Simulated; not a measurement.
Runs of the program on PtBr2. Symmetry: C2/m, No. 12, monoclinic system. Conventional cell: a = 6.951 Å, b = 4.261 Å, c = 4.901 Å, α = 90.00°, β = 90.04°, γ = 90.00°. Around Pt (site symmetry 2/m) lie 6 Br at 2.59 to 2.87 Å. Around Br (site symmetry m) lie 3 Pt at 2.59 to 2.87 Å. The cell comes from a database or a generator and needn't be the stable form of this composition.

| level | spin | U | fixed moment (μB) | cutoff (eV) | gap on the mesh (eV) | pressure (GPa) | moment (μB) | largest force (eV/Å) |
| --- | --- | --- | --- | --- | --- | --- | --- | --- |
| PBEsol+U | collinear, ferromagnetic start | Pt d U = 3 eV | - | 420 | (b) | -6.2 | (a) | 1.24 |
| r2SCAN+U | collinear, ferromagnetic start | Pt d U = 3 eV | - | 500 | 0.55 | -0.2 | 2.00 | 1.49 |
| r2SCAN+U | collinear, program default start | Pt d U = 3 eV | - | 500 | 0.55 | -0.2 | 2.00 | 1.49 |
| PBEsol+U | collinear, ferromagnetic start | Pt d U = 4 eV | 4 | 420 | - | 9.0 | 4.00 | 0.70 |

Alike in all rows: task single point; potentials or basis built-in PAW; cell as given; k mesh 5 × 5 × 4; smearing gaussian 0.05 eV.

Problem. Estimate the missing entries.

Solution. (a) 0.67; (b) none.

Caveats: the magnetic or orbital state may not be the lowest; the PAW data sets come from PBE, with cores solved anew for the run's functional, which leaves a small shift of forces and pressure; forces of over 1 eV/Å show positions far from the minimum, so gaps and moduli don't describe the material at rest (some runs); odd divisions of the mesh miss points on the zone boundary, where band edges often lie, so the gap on the mesh can be too wide (some runs); spin-orbit coupling is left out, which moves the levels of the heavy elements (some runs); the total moment is fixed, so each spin has its own Fermi level (some runs); the thresholds are loose for stress (some runs).

A k mesh can miss the band edges, and the runs leave out spin-orbit coupling on Br, Pt.

Wall-clock times with 3 atoms in the input: r2SCAN+U single point (2 runs), 12 to 22 s each; PBEsol+U single point (2 runs), 24 to 38 s each. They ran on 2 threads of Intel Xeon Platinum 8259CL (Skylake/Cascade Lake). Launch command: `dft run input.yaml --threads 2 --pin off --max-ram 5632MiB --backend cpu --events-out ev --progress --plain --runs-dir out`. The times give a sense of scale, and aren't a controlled comparison. The hosts were shared, so the times are rough. The program was a development build.
